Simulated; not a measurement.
Level of theory: DFT PBE, scalar-relativistic, plane waves, PAW. All cells share a 420 eV cutoff and Γ-centred k meshes spaced about 0.3 Å⁻¹ or finer (0.25 for metals, 2π included). No spin polarisation.

This relaxed ZrTi2B3 cell comes from a structure search over trial cells.

```
Zr Ti B
1.0
     3.63677    0.00000    0.00000
     0.00000    2.32526    4.43180
     0.00000   -2.32526    4.43180
Zr Ti B
1 2 3
Direct
  0.50000 0.96247 0.96247
  0.00000 0.68738 0.68738
  0.00000 0.35347 0.35347
  0.50000 0.02392 0.41466
  0.50000 0.55846 0.55846
  0.50000 0.41466 0.02392
```

Task: Is it a true minimum?

Result: As far as tested, yes. The phonons on a 2×2×2 q mesh of the computed 6-atom cell show no imaginary mode. (Phonon run: 8×8×8 k mesh, Gaussian smearing of 0.10 eV.) After random moves of the atoms it relaxes back. The optical modes at Γ run from 158 to 657 cm⁻¹, and the highest mode on the mesh lies at 671 cm⁻¹. Zr has 6 B at 2.45–2.58 Å, 6 Ti at 3.04–3.11 Å, 4 Ti at 3.56 Å and 1 B at 3.58 Å; Ti on its first site is surrounded by 2 B at 2.15 Å, 4 B at 2.32 Å, 2 Ti at 2.75 Å, 1 Ti at 2.96 Å, 2 Zr at 3.04 Å and 4 Zr at 3.56 Å; Ti on its second site is surrounded by 4 B at 2.36 Å, 2 B at 2.57 Å, 2 Ti at 2.75 Å, 1 Ti at 2.96 Å and 4 Zr at 3.11 Å; around B on a site of symmetry m lie 1 B at 1.82 Å, 1 B at 2.01 Å, 4 Ti at 2.32–2.36 Å and 2 Zr at 2.45–2.58 Å; 1 more site not described.

Phonons of metals hang on the k mesh and the smearing.

Wall time of the runs, where recorded: PBE cell relaxation (6 atoms), 35 s on one thread; PBE phonon run, 8.1 min on 3 threads. They ran on AMD EPYC 9R45 (Zen 5). Launch command of the longer: `dft run input.yaml --threads 3 --pin off --max-ram 7680MiB --backend cpu --events-out ev --progress --plain --runs-dir out`. This isn't a like-for-like benchmark. The hosts were shared with other jobs. The program was a development build.
